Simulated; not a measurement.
## O started in the widest void in zincblende AlP, 65 atoms, charge +1

Theory: DFT, PBEsol, PAW, plane waves.

Command:

```sh
dft run in.yaml --threads 8 --pin off --max-ram 15200MiB --runs-dir r --events-out ev --progress --plain
```

The input less its lattice and atoms (starting moments on atoms near the defect: 1 μB in all):

```yaml
crystal:
  symmetry: { detect: false }
kpoints:
  mp_grid: { grid: [1, 1, 1], shift: [0.25, 0.25, 0.25] }
hamiltonian:
  xc: pbesol
total_charge: 1
magnetization:
  spin_polarized: true
scf:
  occupations: { method: fermi_dirac, width: 0.01 }
relax:
  f_tol: 0.03
  max_steps: 80
  escape_saddle: false
  adjacent_minimum: "off"
output:
  forces: true
  eigenvalues: true
  populations: true
  charged_corrections: { epsilon: 9.8 }
```

Start:

```xyz
65
Lattice="10.9400 0.0000 0.0000 0.0000 10.9400 0.0000 0.0000 0.0000 10.9400" Properties=species:S:1:pos:R:3 pbc="T T T"
Al   10.9353    0.0038   10.9221
Al   10.9246   10.9328    5.4777
Al   10.9129    5.4837    0.0115
Al    0.0154    5.4557    5.4586
Al    5.4825    0.0049   10.9215
Al    5.4740    0.0159    5.4640
Al    5.5152    5.4977    0.0182
Al    5.4587    5.4770    5.4621
Al    2.7420    2.7253    0.0069
Al    2.7141    2.7270    5.4758
Al    2.7413    8.2026   10.9024
Al    2.7176    8.1612    5.4403
Al    8.2020    2.7477   10.9265
Al    8.2184    2.7396    5.4594
Al    8.1637    8.2215   10.9377
Al    8.2260    8.2063    5.4654
Al    2.7354    0.0373    2.7428
Al    2.7517   10.9346    8.1960
Al    2.7052    5.4627    2.7273
Al    2.7462    5.4816    8.1796
Al    8.1858    0.0073    2.7176
Al    8.2197    0.0021    8.2381
Al    8.1977    5.5364    2.7566
Al    8.1957    5.5027    8.1836
Al   10.9108    2.7686    2.7521
Al    0.0157    2.7269    8.1589
Al   10.9326    8.2120    2.6921
Al   10.9228    8.2393    8.1974
Al    5.4866    2.7493    2.7256
Al    5.4839    2.7377    8.1746
Al    5.4327    8.1677    2.7324
Al    5.4442    8.1871    8.2407
P     1.3462    1.3978    1.3528
P     1.3450    1.3771    6.8182
P     1.3575    6.8418    1.3768
P     1.3982    6.8463    6.8187
P     6.8470    1.3511    1.3473
P     6.8208    1.3604    6.8750
P     6.8491    6.8634    1.3678
P     6.8332    6.8304    6.8628
P     4.0800    4.1084    1.3103
P     4.0745    4.1043    6.8377
P     4.0773    9.5705    1.3507
P     4.1153    9.5785    6.8516
P     9.5867    4.0829    1.3317
P     9.5611    4.1326    6.8394
P     9.5530    9.5196    1.3883
P     9.5558    9.5524    6.8422
P     4.0840    1.3720    4.1381
P     4.1188    1.3787    9.5540
P     4.0627    6.8089    4.0979
P     4.0792    6.8215    9.5897
P     9.5557    1.3568    4.1172
P     9.5454    1.3714    9.5692
P     9.5614    6.8217    4.1078
P     9.5653    6.8669    9.5686
P     1.3848    4.1177    4.0743
P     1.3404    4.0879    9.5768
P     1.3551    9.5721    4.0870
P     1.4048    9.5624    9.5788
P     6.8113    4.1043    4.0860
P     6.8421    4.0931    9.5407
P     6.8407    9.5389    4.1326
P     6.8648    9.5620    9.6015
O     4.0983    4.1005    4.0921
```

Steps:

```json
{"step": "start", "energy less the first (eV)": "0.000", "largest force component (eV/Å)": "0.901"}
{"step": "1", "energy less the first (eV)": "-0.860", "largest force component (eV/Å)": "0.741"}
{"step": "2", "energy less the first (eV)": "-1.497", "largest force component (eV/Å)": "0.506"}
{"step": "3", "energy less the first (eV)": "-1.787", "largest force component (eV/Å)": "1.176"}
{"step": "4", "energy less the first (eV)": "-1.992", "largest force component (eV/Å)": "0.548"}
{"step": "5", "energy less the first (eV)": "-2.065", "largest force component (eV/Å)": "0.185"}
{"step": "6", "energy less the first (eV)": "-2.084", "largest force component (eV/Å)": "0.130"}
{"step": "7", "energy less the first (eV)": "-2.093", "largest force component (eV/Å)": "0.036"}
{"step": "8", "energy less the first (eV)": "-2.093", "largest force component (eV/Å)": "0.040"}
{"step": "9", "energy less the first (eV)": "-2.094", "largest force component (eV/Å)": "0.006"}
```

A structure on the way, about -2.07 eV from the start:

```xyz
65
Lattice="10.9400 0.0000 0.0000 0.0000 10.9400 0.0000 0.0000 0.0000 10.9400" Properties=species:S:1:pos:R:3 pbc="T T T"
Al   10.9309    0.0072    0.0078
Al    0.0154    0.0215    5.4894
Al    0.0211    5.4970    0.0211
Al   10.8933    5.4897    5.4947
Al    5.4852    0.0295    0.0250
Al    5.4900   10.8894    5.5131
Al    5.5039    5.5226   10.8755
Al    5.2738    5.2622    5.2405
Al    2.6776    2.6865   10.8807
Al    3.0082    2.9946    5.2069
Al    2.7300    8.1846    0.0230
Al    2.7084    8.2479    5.4954
Al    8.1659    2.7540    0.0315
Al    8.2470    2.7058    5.5046
Al    8.2013    8.2129   10.9338
Al    8.1510    8.1593    5.5153
Al    2.6872   10.8836    2.6930
Al    2.7325    0.0232    8.1848
Al    3.0030    5.2326    2.9730
Al    2.7183    5.4859    8.2402
Al    8.1616    0.0383    2.7533
Al    8.1998   10.9378    8.2115
Al    8.2578    5.5072    2.6971
Al    8.1489    5.5156    8.1571
Al   10.8786    2.7119    2.7089
Al    0.0189    2.7441    8.1763
Al    0.0250    8.1727    2.7426
Al   10.9258    8.2122    8.2116
Al    5.2428    2.9881    2.9696
Al    5.4701    2.7273    8.2518
Al    5.4825    8.2698    2.7085
Al    5.5054    8.1574    8.1578
P     1.3509    1.3673    1.3684
P     1.4306    1.4271    6.7657
P     1.4429    6.7625    1.4329
P     1.3583    6.8397    6.8392
P     6.7573    1.4469    1.4391
P     6.8291    1.3708    6.8441
P     6.8329    6.8480    1.3667
P     6.7194    6.7270    6.7232
P     4.0935    4.0939    1.1677
P     4.0810    4.0884    6.9694
P     4.0969    9.5778    1.3281
P     4.0980    9.5626    6.8695
P     9.5760    4.1081    1.3309
P     9.5604    4.1105    6.8652
P     9.5619    9.5741    1.3695
P     9.5597    9.5688    6.8297
P     4.0909    1.1842    4.0868
P     4.1003    1.3386    9.5680
P     4.0865    6.9983    4.0823
P     4.0936    6.8724    9.5563
P     9.5704    1.3392    4.1054
P     9.5644    1.3714    9.5703
P     9.5634    6.8689    4.1088
P     9.5593    6.8329    9.5643
P     1.1999    4.0938    4.0920
P     1.3352    4.1091    9.5637
P     1.3328    9.5693    4.1037
P     1.3565    9.5767    9.5702
P     7.0043    4.0907    4.0791
P     6.8619    4.1079    9.5563
P     6.8629    9.5657    4.1099
P     6.8269    9.5679    9.5642
O     4.1270    4.1174    4.0832
```

End:

```
Al P O
1.0
    10.94000    0.00000    0.00000
     0.00000   10.94000    0.00000
     0.00000    0.00000   10.94000
Al P O
32 32 1
Direct
  0.99968 0.00056 0.00002
  0.00180 0.00242 0.50157
  0.00179 0.50209 0.00189
  0.99432 0.50300 0.50250
  0.50114 0.00215 0.00162
  0.50231 0.99496 0.50278
  0.50234 0.50332 0.99443
  0.48043 0.48131 0.48077
  0.24656 0.24714 0.99480
  0.27370 0.27457 0.47697
  0.24982 0.74751 0.00214
  0.24747 0.75453 0.50177
  0.74684 0.25117 0.00218
  0.75381 0.24807 0.50173
  0.75011 0.75077 0.99931
  0.74579 0.74648 0.50341
  0.24658 0.99530 0.24663
  0.24982 0.00269 0.74696
  0.27368 0.47751 0.27404
  0.24749 0.50228 0.75403
  0.74682 0.00274 0.25063
  0.75012 0.99984 0.75025
  0.75383 0.50226 0.24755
  0.74579 0.50395 0.74595
  0.99460 0.24740 0.24687
  0.00223 0.25084 0.74678
  0.00223 0.74732 0.25033
  0.99894 0.75086 0.75032
  0.47588 0.27508 0.27455
  0.50139 0.24807 0.75420
  0.50140 0.75474 0.24752
  0.50320 0.74643 0.74589
  0.12437 0.12509 0.12458
  0.13116 0.13140 0.61732
  0.13114 0.61789 0.13084
  0.12412 0.62536 0.62485
  0.61808 0.13084 0.13028
  0.62477 0.12480 0.62493
  0.62479 0.62546 0.12427
  0.61519 0.61560 0.61506
  0.37465 0.37466 0.10772
  0.37382 0.37426 0.63904
  0.37465 0.87514 0.12168
  0.37471 0.87400 0.62764
  0.87474 0.37537 0.12186
  0.87351 0.37528 0.62749
  0.87472 0.87502 0.12473
  0.87419 0.87477 0.62408
  0.37466 0.10824 0.37410
  0.37465 0.12222 0.87460
  0.37383 0.63958 0.37371
  0.37472 0.62818 0.87347
  0.87473 0.12239 0.37484
  0.87473 0.12526 0.87447
  0.87352 0.62802 0.37476
  0.87418 0.62463 0.87422
  0.10800 0.37491 0.37434
  0.12189 0.37528 0.87462
  0.12189 0.87514 0.37476
  0.12449 0.87518 0.87461
  0.63894 0.37401 0.37346
  0.62747 0.37538 0.87346
  0.62747 0.87400 0.37484
  0.62431 0.87460 0.87406
  0.37431 0.37552 0.37500
```

The run converged.

Time: 88 s of wall time on a shared host.

(1) How much energy did the relaxation gain, and which atom moved most?

The moment started at 1 μB and ended at 1.0 μB; no other spin state is shown. The one k point has no symmetry partners, which can distort the end along one axis.

Answers

(1) 2.09 eV in 9 steps, from a start with small random displacements (neighbours that lie too close to an added atom are first pushed off); atom 29 (Al) moved 0.47 Å, the median atom 0.05 Å (drift of the whole cell removed).
